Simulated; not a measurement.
## Exact exchange in LaOF: computed gaps and pressures at one geometry

```yaml
crystal:
  lattice:
    - [4.01944, 0.00000, 0.00000]
    - [0.00000, 4.01944, 0.00000]
    - [0.00000, 0.00000, 6.02030]
  atoms:
    - { symbol: La, position: [0.50000, 0.00000, 0.20605] }
    - { symbol: La, position: [0.00000, 0.50000, 0.79395] }
    - { symbol: O, position: [0.00000, 0.00000, 0.00000] }
    - { symbol: O, position: [0.50000, 0.50000, 0.00000] }
    - { symbol: F, position: [0.50000, 0.00000, 0.60972] }
    - { symbol: F, position: [0.00000, 0.50000, 0.39028] }
```

All runs: unnamed code, plane waves and PAW, scalar-relativistic (no spin–orbit coupling), 4×4×2 k-mesh, Gaussian smearing of 0.05 eV, no spin polarisation. Semilocal reference PBE: gap 4.38 eV, pressure 0.7 GPa. The hybrids carry no U.

Problem. What gap and pressure does r2SCAN0-type hybrid with an exact-exchange fraction taken as 1/ε∞ give at this geometry?

Solution. Gap 7.59 eV, pressure -2.5 GPa.

Problem. And the other functionals?

Solution. 
```
                                                       functional      gap  pressure (GPa)  cutoff (eV)  core-seconds
         HSE06-type hybrid with an exact-exchange fraction of 0.3  6.53 eV            -1.9          420            57
   PBE0-type hybrid with an exact-exchange fraction taken as 1/ε∞  7.18 eV            -1.6          420            97
                                                          r2SCAN0  7.21 eV            -2.3          500            77
r2SCAN0-type hybrid with an exact-exchange fraction taken as 1/ε∞  7.59 eV            -2.5          500           150
         PBE0-type hybrid with an exact-exchange fraction of 0.35  7.88 eV            -2.2          420            59
```

In the PBE0 form the gap grows almost linearly with the exact-exchange fraction, by 1.00 eV for each tenth. The dielectric-dependent PBE0 form takes the fraction 0.275 = 1/ε∞, that is ε∞ = 3.6. On shared hosts the hybrid runs at the reference's cutoff took roughly 16 to 27 times the core time of the semilocal one on the same mesh, with some more bands.

Caveats: core times come from shared hosts and scatter; gaps are read on a coarse mesh; stress loosely converged; the cell was built on a prototype listed for this compound, which may not be its ambient form.

Exact exchange widens the gap of LaOF strongly, from 4.38 eV in PBE to between 6.53 and 7.88 eV in the hybrids. In this ionic compound the valence edge is expected to be mainly O 2p, with F 2p deeper, and the conduction edge to consist of empty La states. Nonlocal exchange lowers the occupied anion states and raises the empty cation states.

The fraction alone does not set the gap: the HSE06-type hybrid contains more short-range exchange than the dielectric-dependent PBE0 form, yet gives the smaller gap. It drops the long-range part, which matters in a solid that screens so weakly.

All the hybrids turn the small positive pressure negative, so each would favour a smaller cell than this one, probably because more compact anion densities reduce closed-shell repulsion. Pressure does not track the gap across the functional families, however, so a wider gap does not by itself imply a stronger tendency to contract. These gaps are also not optical onsets, which electron–hole attraction would lower.

Hardware for the timed runs behind this: 8 threads of Arm Neoverse V2. The machines were shared with other jobs. The program was a development build.
